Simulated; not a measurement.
Strain and the gap of RbCl (rocksalt)

RbCl in the rocksalt structure, relaxed with r2SCAN. Space group Fm-3m (No. 225), cubic; conventional cell a = 6.612 Å, 36.13 Å³ an atom. Rb has 6 Cl at 3.31 Å; Cl has 6 Rb at 3.31 Å.

The axes x, y and z are those of this cell:
```
Rb Cl
1.0
     0.00000    3.30581    3.30581
     3.30581    0.00000    3.30581
     3.30581    3.30581    0.00000
Rb Cl
1 1
Cartesian
  0.0000 0.0000 0.0000
  3.3058 3.3058 3.3058
```

Unstrained: PBE gives a direct gap of 4.957 eV at Γ. r2SCAN gives a direct gap of 5.556 eV at Γ. The HSE06 gap is direct at Γ: 6.250 eV. Meshes: PBE 6×6×6, r2SCAN 6×6×6, HSE06 4×4×4. Strains are changes of length per length. After each strain the atoms were relaxed again with r2SCAN within the symmetry that the strain leaves, so tilts or polar shifts that break it weren't tested; points keep the names that they have in the unstrained zone. No spin polarisation and no zero-point or thermal motion.

Changes of the least gap in eV (an overlap counts as a negative gap):
```csv
strain,volume change (%),space group,PBE,r2SCAN,HSE06,G0W0@PBE (mesh),"energy rise, r2SCAN (meV/atom)"
"epitaxial +0.5 % in the xy plane, free normal strain -0.07 %",+0.9,I4/mmm,-0.034,-0.034,-0.036,-0.03,0.2
uniaxial -1.0 % along [111],-1.0,R-3m,+0.023,+0.023,+0.025,+0.02,0.3
isotropic +2.5 % on every length,+7.7,Fm-3m,-0.226,-0.226,-0.243,-0.18,9.2
"epitaxial +3.0 % in the plane normal to [111], free normal strain -3.59 %",+2.3,R-3m,-0.142,-0.141,-0.148,-0.13,3.9
uniaxial +1.5 % along z,+1.5,I4/mmm,-0.053,-0.054,-0.056,-0.04,0.9
```
Unstrained, G0W0@PBE with 301 empty bands, a screening cutoff of 150 eV and a 4×4×4 mesh gives 7.63 eV on its mesh; the band count follows the volume. No extrapolation in bands, cutoff or mesh was made for G0W0.

Epitaxial +0.5 % in the xy plane, free normal strain -0.07 %. HSE06: the gap goes from 6.250 to 6.214 eV (-0.036 eV). Stress change with r2SCAN, compression positive: xx -0.22, yy -0.22, zz -0.02 GPa.

Uniaxial -1.0 % along [111], other directions held. HSE06: the gap goes from 6.250 to 6.275 eV (+0.025 eV); with r2SCAN the top three valence levels at Γ, degenerate before, become 1+2 from the top over 13 meV. Stress change with r2SCAN, compression positive: xx +0.17, yy +0.17, zz +0.17, xy +0.03, xz +0.03, yz +0.03 GPa.

Isotropic +2.5 % on every length. HSE06: the gap goes from 6.250 to 6.007 eV (-0.243 eV). Stress change with r2SCAN, compression positive: xx -1.03, yy -1.03, zz -1.03 GPa. For HSE06, dE_g/d ln V = -3.3 eV over this step.

Epitaxial +3.0 % in the plane normal to [111], free normal strain -3.59 %. HSE06: the gap goes from 6.250 to 6.102 eV (-0.148 eV); with r2SCAN the top three valence levels at Γ, degenerate before, become 1+2 from the top over 77 meV. Stress change with r2SCAN, compression positive: xx -0.40, yy -0.40, zz -0.40, xy +0.19, xz +0.19, yz +0.19 GPa.

Uniaxial +1.5 % along z, other directions held. HSE06: the gap goes from 6.250 to 6.194 eV (-0.056 eV); with r2SCAN the top three valence levels at Γ, degenerate before, become 2+1 from the top over 17 meV. Stress change with r2SCAN, compression positive: xx -0.07, yy -0.07, zz -0.54 GPa.

The meshes of the hybrids are coarse, so their gaps aren't converged to the digits shown.

The splittings at Γ are without spin-orbit coupling, which regroups them where it is of like size or larger.

Run times: 24 timed runs behind this (inputs of 2 atoms) took 0.85 to 87 s of wall time each (median 9.3 s), on 2 threads of AMD EPYC 7R13 (Zen 3). For example: PBE single point (6 runs), 0.85 to 1.5 s each; r2SCAN single point (6 runs), 1.9 to 2.9 s each; HSE06 single point (6 runs), 16 to 20 s each. Launch command: `dft run input.yaml --threads 2 --pin off --max-ram 2211MiB --backend cpu --events-out ev --progress --plain --runs-dir out`. The times give a sense of scale, and aren't a controlled comparison. The hosts were shared, and the program was a development build.
